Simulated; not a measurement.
## Li on Co(0001): change of the work function

Aim: the work function of Co(0001) at several coverages of Li (fcc site), and the dipole that each adsorbate carries.

Main program and level: unnamed code; plane-wave DFT, PBE, built-in PAW.

### 1. Set-up

The cell holds 4 atoms: 4 Co. Cell: a = 2.510 Å, b = 2.510 Å, c = 24.107 Å, α = 90.0°, β = 90.0°, γ = 60.0°. Vacuum lies along c.

### 2. The clean slab

The bare slab comes first, as the zero from which every change is counted. The two lowest layers are held at bulk places and the upper ones relax. The dipole correction removes the false field that a one-sided slab makes across the periodic vacuum, so each face gets a flat vacuum level of its own.

input.yaml

```yaml
crystal:
  lattice:
    - [2.51, 0.0, 0.0]
    - [1.255, 2.1737237635, 0.0]
    - [0.0, 0.0, 24.10683]
  atoms:
    - { symbol: Co, position: [0.6666666667, 0.6666666667, 0.3733381784], spin: 1.7 }
    - { symbol: Co, position: [0.0, 0.0, 0.4577793928], spin: 1.7 }
    - { symbol: Co, position: [0.6666666667, 0.6666666667, 0.5422206072], spin: 1.7 }
    - { symbol: Co, position: [0.0, 0.0, 0.6266618216], spin: 1.7 }
magnetization:
  spin_polarized: true
kpoints:
  mp_grid: { grid: [12, 12, 1] }
hamiltonian:
  xc: pbe
scf:
  occupations: { method: fermi_dirac, width: 0.1 }
  convergence: { dr2_threshold: 1.0e-08 }
efield:
  axis: 3
  dipole_correction: true
  ramp_position: 0.97
  ramp_width: 0.06
relax:
  f_tol: 0.02
  max_steps: 60
  constraints: [{ sites: [0, 1] }]
output:
  write_potential: true
  write_density: true
  volumetric_format: npy
```

Run with:

```console
dft run input.yaml --threads 4 --pin off --max-ram 16384MiB --backend cpu --events-out ev --progress --plain --runs-dir out
```

Numbers of over 12 decimals in the logs are rounded to 6 here.

The program printed:

```text
Engine: dft, aarch64-unknown-linux-gnu
Pseudopotentials: kind: paw
Pseudopotential: Co, paw, valence charge 17, recommended cutoff 420 eV (normal), Co.paw
Functional definition: PBE
  parameter kappa = 0.804
  parameter beta = 0.066725
  exchange = pbe_x(kappa = kappa, mu = beta*pi^2/3)
  correlation = pbe_c(beta = beta)
Crystal: 4 atoms, lattice volume = 131.528 Å³
Basis set: ecut = 420 eV, 2559 PW (Γ), exchange–correlation on 36×36×324 points (8 copies of the dense FFT grid, shifted against one another)
Bands: 45, of which v1, the nominal top of the filled ones, is band 34 counted from 1 (33 counted from 0)
Symmetry: 6 space group operations
k-points: 19 of 144 (time reversal used)
Non-local potential: Co, projectors of the file, l = 0: 3, l = 1: 2, l = 2: 3, l = 3: 1
PAW form: soft (Blöchl's): semilocal exchange-correlation on the pseudo side does not see the compensation charge
PAW one-centre angular grid: Co, 590 points (default); XC on 64 Gauss nodes
Initial density: superposition of atomic densities (neutral atoms: chi_scale 0, normalization atom)
Starting moments: Σ|m| = 6.8 μB on 4 of 4 sites
Initial wavefunctions: pseudopotential atomic-orbital guess
Functional: x = pbe(κ = 0.804, μ = 0.219515), c = pbe(β = 0.066725)
SCF iter   1: F=—  HF=-20501.283179 eV  |F-HF|=—  |Δ(HF+E_count)|=         —  Δρ=4.96e-2 (↑1.05e-2 ↓4.96e-2)  dr2=5.44e0  dr2_m=7.36e-1  M=6.870 μB ∫|m|=7.076 μB  β_m=1.00  ethr=3.10e-3  p=0.000 e·Å  D=5.04e-13 V/Å  ΔV_dip=-0.00 eV  dr2_dipole=6.91e-14  V_vac-E_F(+/−)=7.43/7.43 eV  ⟨swp⟩=11.6  Hψ=9064  notcnv=0  defer=12
Mixer restart at iter 1: flushing history
efield: sawtooth ramp at fractional position 0.9700 (set: `efield.ramp_position`, or a place that a band, a saddle search or an elastic batch's reference lends), width 0.0600; the density the first Hamiltonian is built on has a dipole p = 0.000 e·Å; the dipole correction subtracts the counter field D = 5.04e-13 V/Å, which shifts the + side's vacuum level by -0.00 eV against the − side's; the planar-averaged density in the ramp window peaks in size at 9.3e-6 e/Å³
preconditioner: auto → LDOS  [metal: Δε(μ)=0.017 eV  Ē_g=6.887 eV  σ=0.100 eV  W_gap=0.04  n_scr=18 (ndim 8)  ℏωp=19.4 eV  f_vac=0.597  D(μ)=4.76/eV (n_scr^D=18)]
spin=Collinear: LDOS preconditioning applied to the charge; magnetization (m = ρ↑ − ρ↓) channel mixes plain (no charge-response kernel on spin).
SCF iter   2: F=—  HF=-20500.677815 eV  |F-HF|=—  |Δ(HF+E_count)|=   6.05e-1  Δρ=1.21e-2 (↑1.21e-2 ↓7.84e-3)  dr2=4.83e-1  dr2_m=7.43e-2  M=6.898 μB ∫|m|=7.367 μB  β_m=0.34  ethr=3.10e-3  p=-0.000 e·Å  D=-2.46e-5 V/Å  ΔV_dip=0.00 eV  dr2_dipole=1.91e-7  V_vac-E_F(+/−)=6.53/6.53 eV  ⟨swp⟩=2.7  Hψ=3071  notcnv=0  defer=51
density mixer auto → msr1: a metal under ldos (density of states about μ 3.22 of a free-electron gas's, 18 screened modes)
SCF iter   3: F=—  HF=-20501.994777 eV  |F-HF|=—  |Δ(HF+E_count)|=    1.32e0  Δρ=4.76e-3 (↑4.76e-3 ↓4.65e-3)  dr2=9.37e-2  dr2_m=1.60e-2  M=6.919 μB ∫|m|=7.458 μB  β_m=0.48  ethr=7.10e-4  p=-0.000 e·Å  D=-4.93e-6 V/Å  ΔV_dip=0.00 eV  dr2_dipole=8.08e-8  V_vac-E_F(+/−)=5.92/5.92 eV  ⟨swp⟩=2.9  Hψ=2992  notcnv=0  defer=51
SCF iter   4: F=—  HF=-20502.978219 eV  |F-HF|=—  |Δ(HF+E_count)|=         —  Δρ=5.17e-3 (↑5.17e-3 ↓2.79e-3)  dr2=4.72e-2  dr2_m=7.71e-3  M=6.980 μB ∫|m|=7.615 μB  β_m=0.48  ethr=1.38e-4  p=0.000 e·Å  D=1.00e-6 V/Å  ΔV_dip=-0.00 eV  dr2_dipole=3.72e-8  V_vac-E_F(+/−)=5.27/5.27 eV  ⟨swp⟩=3.2  Hψ=3763  notcnv=0  defer=53
SCF iter   5: F=—  HF=-20503.130186 eV  |F-HF|=—  |Δ(HF+E_count)|=   1.52e-1  Δρ=2.48e-3 (↑1.51e-3 ↓2.48e-3)  dr2=1.24e-2  dr2_m=1.57e-3  M=6.908 μB ∫|m|=7.565 μB  β_m=0.64  ethr=6.94e-5  p=0.000 e·Å  D=1.27e-6 V/Å  ΔV_dip=-0.00 eV  dr2_dipole=5.37e-10  V_vac-E_F(+/−)=5.11/5.11 eV  ⟨swp⟩=2.2  Hψ=3111  notcnv=0  defer=53
SCF iter   6: F=—  HF=-20503.154936 eV  |F-HF|=—  |Δ(HF+E_count)|=   2.48e-2  Δρ=1.15e-3 (↑8.50e-4 ↓1.15e-3)  dr2=3.50e-3  dr2_m=1.52e-4  M=6.880 μB ∫|m|=7.545 μB  β_m=0.80  ethr=1.83e-5  p=0.000 e·Å  D=2.95e-6 V/Å  ΔV_dip=-0.00 eV  dr2_dipole=6.98e-9  V_vac-E_F(+/−)=5.04/5.04 eV  ⟨swp⟩=2.1  Hψ=2807  notcnv=0  defer=53
SCF iter   7: F=—  HF=-20503.158756 eV  |F-HF|=—  |Δ(HF+E_count)|=   3.82e-3  Δρ=5.96e-4 (↑5.02e-4 ↓5.96e-4)  dr2=1.26e-3  dr2_m=2.25e-5  M=6.862 μB ∫|m|=7.535 μB  β_m=0.70  ethr=5.15e-6  p=-0.000 e·Å  D=-6.61e-6 V/Å  ΔV_dip=0.00 eV  dr2_dipole=4.71e-8  V_vac-E_F(+/−)=5.00/5.00 eV  ⟨swp⟩=2.4  Hψ=3309  notcnv=0  defer=55
SCF iter   8: F=—  HF=-20503.158660 eV  |F-HF|=—  |Δ(HF+E_count)|=   9.67e-5  Δρ=1.88e-4 (↑1.88e-4 ↓1.66e-4)  dr2=7.45e-5  dr2_m=6.98e-6  M=6.861 μB ∫|m|=7.536 μB  β_m=0.70  ethr=1.85e-6  p=0.000 e·Å  D=1.90e-6 V/Å  ΔV_dip=-0.00 eV  dr2_dipole=1.38e-10  V_vac-E_F(+/−)=4.99/4.99 eV  ⟨swp⟩=2.4  Hψ=3092  notcnv=0  defer=56
SCF iter   9: F=—  HF=-20503.158672 eV  |F-HF|=—  |Δ(HF+E_count)|=   1.27e-5  Δρ=6.53e-5 (↑3.95e-5 ↓6.53e-5)  dr2=5.92e-6  dr2_m=2.71e-6  M=6.858 μB ∫|m|=7.537 μB  β_m=0.79  ethr=1.10e-7  p=-0.000 e·Å  D=-1.04e-6 V/Å  ΔV_dip=0.00 eV  dr2_dipole=6.55e-10  V_vac-E_F(+/−)=4.98/4.98 eV  ⟨swp⟩=2.6  Hψ=2918  notcnv=0  defer=56
SCF iter  10: F=—  HF=-20503.158675 eV  |F-HF|=—  |Δ(HF+E_count)|=   2.25e-6  Δρ=3.81e-5 (↑3.81e-5 ↓2.00e-5)  dr2=3.10e-6  dr2_m=1.73e-7  M=6.858 μB ∫|m|=7.537 μB  β_m=0.68  ethr=8.70e-9  p=0.000 e·Å  D=2.53e-6 V/Å  ΔV_dip=-0.00 eV  dr2_dipole=6.49e-9  V_vac-E_F(+/−)=4.98/4.98 eV  ⟨swp⟩=2.4  Hψ=2802  notcnv=0  defer=56
SCF iter  11: F=—  HF=-20503.158675 eV  |F-HF|=—  |Δ(HF+E_count)|=   4.99e-7  Δρ=1.15e-5 (↑6.30e-6 ↓1.15e-5)  dr2=2.56e-7  dr2_m=6.68e-8  M=6.857 μB ∫|m|=7.537 μB  β_m=0.59  ethr=4.56e-9  p=-0.000 e·Å  D=-2.92e-6 V/Å  ΔV_dip=0.00 eV  dr2_dipole=1.05e-8  V_vac-E_F(+/−)=4.98/4.98 eV  ⟨swp⟩=2.3  Hψ=2831  notcnv=0  defer=56
SCF iter  12: F=—  HF=-20503.158675 eV  |F-HF|=—  |Δ(HF+E_count)|=   9.93e-8  Δρ=6.32e-6 (↑3.05e-6 ↓6.32e-6)  dr2=3.02e-8  dr2_m=2.20e-8  M=6.857 μB ∫|m|=7.537 μB  β_m=0.79  ethr=3.77e-10  p=0.000 e·Å  D=3.20e-7 V/Å  ΔV_dip=-0.00 eV  dr2_dipole=3.26e-10  V_vac-E_F(+/−)=4.98/4.98 eV  ⟨swp⟩=2.3  Hψ=2600  notcnv=0  defer=56
SCF iter  13: F=—  HF=-20503.158675 eV  |F-HF|=—  |Δ(HF+E_count)|=   8.20e-8  Δρ=3.67e-6 (↑3.67e-6 ↓3.22e-6)  dr2=5.57e-8  dr2_m=3.60e-9  M=6.857 μB ∫|m|=7.538 μB  β_m=0.63  ethr=4.44e-11  p=-0.000 e·Å  D=-2.65e-6 V/Å  ΔV_dip=0.00 eV  dr2_dipole=1.06e-8  V_vac-E_F(+/−)=4.98/4.98 eV  ⟨swp⟩=3.1  Hψ=3575  notcnv=0  defer=56
[...]
preconditioner: auto → LDOS  [metal: Δε(μ)=0.011 eV  Ē_g=6.720 eV  σ=0.100 eV  W_gap=0.03  n_scr=12 (ndim 8)  ℏωp=19.4 eV  f_vac=0.612  D(μ)=3.74/eV (n_scr^D=16)]
spin=Collinear: LDOS preconditioning applied to the charge; magnetization (m = ρ↑ − ρ↓) channel mixes plain (no charge-response kernel on spin).
SCF iter   2: F=—  HF=-20503.182460 eV  |F-HF|=—  |Δ(HF+E_count)|=   6.54e-5  Δρ=1.31e-4 (↑1.31e-4 ↓1.26e-4)  dr2=3.27e-4  dr2_m=1.50e-6  M=6.834 μB ∫|m|=7.500 μB  β_m=0.31  ethr=1.53e-6  p=0.002 e·Å  D=2.56e-3 V/Å  ΔV_dip=-0.06 eV  dr2_dipole=1.26e-4  V_vac-E_F(+/−)=4.93/4.99 eV  ⟨swp⟩=2.1  Hψ=2531  notcnv=0  defer=64
density mixer auto → msr1: a metal under ldos (density of states about μ 2.82 of a free-electron gas's, 18 screened modes)
SCF iter   3: F=—  HF=-20503.182459 eV  |F-HF|=—  |Δ(HF+E_count)|=   8.64e-7  Δρ=1.32e-4 (↑1.32e-4 ↓6.95e-5)  dr2=8.49e-5  dr2_m=6.29e-6  M=6.834 μB ∫|m|=7.500 μB  β_m=0.44  ethr=4.81e-7  p=0.002 e·Å  D=2.44e-3 V/Å  ΔV_dip=-0.06 eV  dr2_dipole=2.77e-5  V_vac-E_F(+/−)=4.93/4.99 eV  ⟨swp⟩=1.6  Hψ=1860  notcnv=0  defer=64
SCF iter   4: F=—  HF=-20503.182475 eV  |F-HF|=—  |Δ(HF+E_count)|=   1.58e-5  Δρ=6.00e-5 (↑5.17e-5 ↓6.00e-5)  dr2=2.34e-5  dr2_m=2.73e-6  M=6.835 μB ∫|m|=7.501 μB  β_m=0.50  ethr=1.25e-7  p=0.002 e·Å  D=2.49e-3 V/Å  ΔV_dip=-0.06 eV  dr2_dipole=6.53e-6  V_vac-E_F(+/−)=4.93/4.99 eV  ⟨swp⟩=1.8  Hψ=2028  notcnv=0  defer=64
SCF iter   5: F=—  HF=-20503.182484 eV  |F-HF|=—  |Δ(HF+E_count)|=   8.94e-6  Δρ=5.34e-5 (↑5.34e-5 ↓3.33e-5)  dr2=7.93e-7  dr2_m=2.13e-6  M=6.836 μB ∫|m|=7.501 μB  β_m=0.64  ethr=3.44e-8  p=0.002 e·Å  D=2.54e-3 V/Å  ΔV_dip=-0.06 eV  dr2_dipole=1.53e-7  V_vac-E_F(+/−)=4.93/4.99 eV  ⟨swp⟩=2.0  Hψ=2380  notcnv=0  defer=64
SCF iter   6: F=—  HF=-20503.182487 eV  |F-HF|=—  |Δ(HF+E_count)|=   3.70e-6  Δρ=2.43e-5 (↑2.43e-5 ↓7.21e-6)  dr2=7.27e-7  dr2_m=1.91e-7  M=6.836 μB ∫|m|=7.502 μB  β_m=0.65  ethr=1.17e-9  p=0.002 e·Å  D=2.57e-3 V/Å  ΔV_dip=-0.06 eV  dr2_dipole=2.86e-8  V_vac-E_F(+/−)=4.93/4.99 eV  ⟨swp⟩=3.0  Hψ=3471  notcnv=0  defer=64
SCF iter   7: F=—  HF=-20503.182487 eV  |F-HF|=—  |Δ(HF+E_count)|=   1.19e-7  Δρ=9.49e-6 (↑8.56e-6 ↓9.49e-6)  dr2=4.08e-7  dr2_m=2.71e-8  M=6.836 μB ∫|m|=7.502 μB  β_m=0.57  ethr=1.07e-9  p=0.002 e·Å  D=2.57e-3 V/Å  ΔV_dip=-0.06 eV  dr2_dipole=7.01e-8  V_vac-E_F(+/−)=4.93/4.99 eV  ⟨swp⟩=2.0  Hψ=2982  notcnv=0  defer=64
SCF iter   8: F=—  HF=-20503.182487 eV  |F-HF|=—  |Δ(HF+E_count)|=   3.91e-8  Δρ=3.66e-6 (↑3.66e-6 ↓2.36e-6)  dr2=1.56e-8  dr2_m=9.75e-9  M=6.836 μB ∫|m|=7.502 μB  β_m=0.70  ethr=6.00e-10  p=0.002 e·Å  D=2.57e-3 V/Å  ΔV_dip=-0.06 eV  dr2_dipole=9.30e-10  V_vac-E_F(+/−)=4.93/4.99 eV  ⟨swp⟩=2.4  Hψ=2856  notcnv=0  defer=64
SCF iter   9: F=—  HF=-20503.182487 eV  |F-HF|=—  |Δ(HF+E_count)|=   4.03e-8  Δρ=1.38e-6 (↑1.31e-6 ↓1.38e-6)  dr2=4.04e-9  dr2_m=1.04e-9  M=6.836 μB ∫|m|=7.502 μB  β_m=0.65  ethr=2.30e-11  p=0.002 e·Å  D=2.57e-3 V/Å  ΔV_dip=-0.06 eV  dr2_dipole=1.27e-10  V_vac-E_F(+/−)=4.93/4.99 eV  ⟨swp⟩=2.8  Hψ=3042  notcnv=0  defer=64
SCF iter  10: F=—  HF=-20503.182487 eV  |F-HF|=—  |Δ(HF+E_count)|=   7.22e-9  Δρ=1.37e-6 (↑8.82e-7 ↓1.37e-6)  dr2=1.39e-8  dr2_m=3.69e-10  M=6.836 μB ∫|m|=7.502 μB  β_m=0.67  ethr=5.94e-12  p=0.002 e·Å  D=2.57e-3 V/Å  ΔV_dip=-0.06 eV  dr2_dipole=4.02e-9  V_vac-E_F(+/−)=4.93/4.99 eV  ⟨swp⟩=2.8  Hψ=3515  notcnv=0  defer=64
SCF iter  11: F=-20503.182487 eV  HF=-20503.182487 eV  |F-HF|=5.18e-9  |Δ(HF+E_count)|=   2.51e-9  Δρ=8.80e-7 (↑3.13e-7 ↓8.80e-7)  dr2=4.60e-9  dr2_m=2.09e-10  M=6.836 μB ∫|m|=7.502 μB  ethr=5.94e-12  p=0.002 e·Å  D=2.57e-3 V/Å  ΔV_dip=-0.06 eV  dr2_dipole=1.32e-9  V_vac-E_F(+/−)=4.93/4.99 eV  ⟨swp⟩=7.0  Hψ=9563  notcnv=0
SCF 4 converged in 11 iterations: F = -20503.182487 eV  dr2 = 4.60e-9
relax step   4: F+E_penalty+E_count = -20503.18248727 eV  Δ(F+E_penalty+E_count) = -2.578e-4 eV  max|allowed force component| = 6.602e-3 eV/Å  Δτ_max = 0.0084 Å  (11 SCF iters, accepted)
NSCF: frozen V_eff on 19 k-points
the band table was solved once a step of the walk had ended and its energy, with any forces and stress, was formed, with the checks that follow a solve (9233 applications of the Hamiltonian). They found nothing against the state; the energy, forces and stress were not computed again (output.eigenvalues in the input reference)
WARN: The output density's exchange-correlation potential varies sharply where the density is thin. Do not read a vacuum level from v_tot or v_xc, or from such a field of the output density. On a cell that repeats whose density bears no net charge and no dipole along the vacuum's axis use v_es (v_loc + v_h of the components); under efield.dipole_correction with no amplitude use v_es + v_field, which holds any externa [...]
SCF converged after 11 iterations
Magnetization: 6.8365 μB (37.4182 up, 30.5818 down)
Absolute magnetization: 7.5041 μB (∫|ρ↑−ρ↓|, with the PAW one-centre terms)
Spin contamination: 0.1418 ħ² per cell (⟨S²⟩ above its minimum at these occupations)
Per-site moments (μB) at R_I (Å): [(1.819632, 1.030734), (1.757752, 1.030734), (1.742027, 1.000660), (1.792708, 1.000660)]
Free energy (F): -20503.182487 eV
Harris-Foulkes:  -20503.182487 eV  (|F-HF|=5.18e-9)
Internal energy: -20503.052780 eV  (E = F + TS)
E sigma→0 (E₀):  -20503.117634 eV
Entropy (-TS):   -0.129707 eV (-32.427 meV/atom)
Fermi energy:    2.954768 eV
Dipole field:    D = 0.002626 V/Å  (p = 0.001909 e·Å, saw-weighted, corrected)
Work function:   Φ+ = 4.9253 eV   Φ− = 4.9886 eV
Levels:          The Fermi level and band energies are counted from a zero that moves with the ramp; work functions are not
--- Per-component energies (eV) ---
  E_band       = -2041.790011
  E_kinetic    = 1808.861082
  E_local      = -151342.607085  (includes V_loc(G=0)·N_el)
  E_nonlocal   = 1821.381808
  E_hartree    = 74222.730396
  E_xc         = -632.279232
  E_vxc        = -815.577330  (∫ρ·V_xc dr)
  E_paw        = -6063.646017  (= ΣΔE_a)
  E_vpaw       = -1959.317964  (= ΣTr[D̂ρ^β])
  E_aug_tail   = 0.000301  (compensation charges beyond the density's cutoff)
  E_efield     = 0.000003  (sawtooth field / dipole correction)
  E_vefield    = 0.003157  (∫n·V_field dr)
  E_ewald      = 59682.505964
  E_smearing   = -0.129707  (= −TS)
  E_closure    = -0.000000  (closes the sum)
  Σ components = -20503.182487   (vs F -20503.182487, Δ=0.00e0)
--- Forces (eV/Å), atoms counted from 1 ---
  atom   1  Co     0.00000000     0.00000000     0.50233302
  atom   2  Co    -0.00000000     0.00000000    -0.49982607
  atom   3  Co     0.00000000    -0.00000000     0.00407533
  atom   4  Co    -0.00000000    -0.00000000    -0.00660206
  max |Σ_I F_I| component: 1.98e-5 eV/Å
--- Band table (eV; the first three rows and the last of 38) ---
  k-point 0 ↑: bands = [... 30 lower, 0.6027, 1.1317, 1.1317, 1.5257, 1.5257, 1.8851, 1.8851, 2.0257, ... 7 higher]
  k-point 1 ↑: bands = [... 30 lower, 0.6932, 1.0395, 1.1017, 1.3850, 1.5039, 1.5354, 1.7908, 1.8846, ... 7 higher]
  k-point 2 ↑: bands = [... 30 lower, 0.8036, 0.9408, 1.0332, 1.1441, 1.4384, 1.4726, 1.8810, 2.0831, ... 7 higher]
  k-point 18 ↓: bands = [... 30 lower, 3.1142, 3.7214, 3.7507, 3.8049, 3.9140, 3.9574, 8.5075, 8.8942, ... 7 higher]
--- Relaxed structure (4 steps of the walk, 4 accepted, 0 SCFs on fresh bases) ---
  F+E_penalty+E_count = -20503.18248727 eV   max|allowed force component| = 6.602e-3 eV/Å
  atoms:
    - { symbol: Co, position: [0.666667, 0.666667, 0.373338] }
    - { symbol: Co, position: [0.0, 0.0, 0.4577793928] }
    - { symbol: Co, position: [0.666667, 0.666667, 0.542627] }
    - { symbol: Co, position: [-4.105840236310963e-18, 0, 0.623327] }
```

The job ended after 36 s (4 threads of Arm Neoverse V1, shared host; peak memory 0.54 GiB).

The steps of the relaxation:

```tsv
step	energy less that of the first step (eV)	largest force component (eV/Å)
1	0.0000	0.4887
2	-0.0156	0.3161
3	-0.0236	0.0611
4	-0.0238	0.0066
```

The run keeps the 6 symmetry operations that it works with, so distortions that break them were not tested.

The atoms that moved most (Å):

```tsv
atom	dx	dy	dz	length
Co4	0.000	0.000	-0.080	0.080
Co3	0.000	0.000	0.010	0.010
```

The relaxed structure:

```xyz
4
Lattice="2.5100 0.0000 0.0000 1.2550 2.1737 0.0000 0.0000 0.0000 24.1068" Properties=species:S:1:pos:R:3
Co    2.5100    1.4491    9.0000
Co    0.0000    0.0000   11.0356
Co    2.5100    1.4491   13.0810
Co    0.0000    0.0000   15.0264
```

Numbers from this step:

* energy at zero smearing: -20503.1176 eV
* total moment: 6.836 μB
* site moments: 1.820, 1.758, 1.742, 1.793 μB
* work function, upper face: 4.925 eV
* work function, lower face: 4.989 eV
* dipole along the normal: 0.001909 e·Å
* step between the vacuum levels: -0.06331 eV

Running mean over 2.03561 Å of the planar mean; the ramp of the sawtooth is left out. Table of electron's electrostatic potential energy less the Fermi level by z:

```tsv
z (Å)	electron's electrostatic potential energy less the Fermi level (eV)
3.0	4.99
3.5	4.99
4.0	4.99
4.5	4.99
5.0	4.98
5.5	4.97
6.0	4.92
6.5	4.76
7.0	4.21
7.5	1.91
8.0	-3.46
8.5	-8.57
9.0	-10.3
9.5	-10.5
10.0	-10.5
10.5	-10.5
11.0	-10.6
11.5	-10.5
12.0	-10.5
12.5	-10.5
13.0	-10.6
13.5	-11.1
14.0	-11.5
14.5	-11.2
15.0	-10.4
15.5	-8.77
16.0	-3.80
16.5	1.67
17.0	4.09
17.5	4.69
18.0	4.86
18.5	4.91
19.0	4.92
19.5	4.92
20.0	4.93
20.5	4.93
21.0	4.93
```

Site moment by atom:

```tsv
atom	site moment (μB)
Co1	1.82
Co2	1.76
Co3	1.74
Co4	1.79
```

The relaxation took 4 steps and lowered the energy by 0.024 eV; the largest force on the free atoms ends at 0.0066 eV/Å.

The work function of the upper face is 4.93 eV.

[end of part 1 of 4]

[Logs are printed without paths, hosts, clocks, repeated set-up lines and the standing remarks that a program may print on its own settings, such as how far it seeks lower states.]

[Hosts, paths, dates, database ids (printed as entryN), source tags and the programs' standing remarks are cut or masked in the printed files.]

[Maps of the electrostatic potential energy from the program leave out the sawtooth potential of an applied field or a dipole correction, so their vacuum need not be flat; planar profiles and work functions include it.]
